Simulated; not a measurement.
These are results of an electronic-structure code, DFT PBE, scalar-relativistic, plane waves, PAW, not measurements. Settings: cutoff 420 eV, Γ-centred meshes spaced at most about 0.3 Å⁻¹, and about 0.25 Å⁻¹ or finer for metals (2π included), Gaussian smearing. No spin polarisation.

Each guess is relaxed in cell and atoms at zero pressure, on a coarse mesh first where it starts far from rest and then on a converged one. The steps can't lower the symmetry of the start, but it can rise. Energies are static (0 K, no zero-point motion).

Two unrelaxed guesses for Zr4H:

Guess 1.

```
Zr H
1.0
     4.06631    0.00000    0.00000
     0.00000    4.06631    0.00000
     0.00000    0.00000    4.06631
Zr H
4 1
Cartesian
  0.0000 2.0332 2.0332
  2.0332 2.0332 0.0000
  2.0332 0.0000 2.0332
  0.0000 0.0000 0.0000
  2.0332 2.0332 2.0332
```

Guess 2.

```
Zr H
1.0
    -2.89478    2.89478    2.89478
     2.89478   -2.89478    2.89478
     2.89478    2.89478   -2.89478
Zr H
4 1
Cartesian
  0.9958 0.9958 0.9958
  -1.8990 1.8990 1.8990
  1.8990 1.8990 -1.8990
  1.8990 -1.8990 1.8990
  0.0000 0.0000 0.0000
```

Question: Which guess leads to the lower structure, and by how much?

Answer: Guess 1 ends lower, by 0.41 eV/atom. Guess 1: Pm-3m at 13.4 Å³/atom → Pm-3m at 18.8 Å³/atom; Guess 2: I-43m at 19.4 Å³/atom → I-43m at 20.6 Å³/atom. Counting Zr atoms around H (those within 1.25 times the shortest such distance or 1.15 times the sum of covalent radii, 1.27 where that leaves under three), the end of guess 1 has H 6 and the end of guess 2 has H 4. End of guess 1. Conventional cell: a = 4.549 Å. Around Zr on a site of symmetry 4/mmm lie 2 H at 2.27 Å and 12 Zr at 3.22 Å; Zr on a site of symmetry m-3m has 12 Zr at 3.22 Å; around H lie 6 Zr at 2.27 Å. End of guess 2. Conventional cell: a = 5.909 Å. Zr has 1 H at 1.97 Å, 9 Zr at 3.10–3.22 Å and 1 H at 3.14 Å; around H lie 4 Zr at 1.97 Å.

Ends held by symmetry can be saddle points. Neither end is the lowest form computed: that has space group Amm2 (No. 38) and lies 0 meV/atom below the better end. With hydrogen, zero-point motion can shift such differences by 10 meV/atom or more. Some types were kept out of the candidates beforehand, so the set may lack a known form.
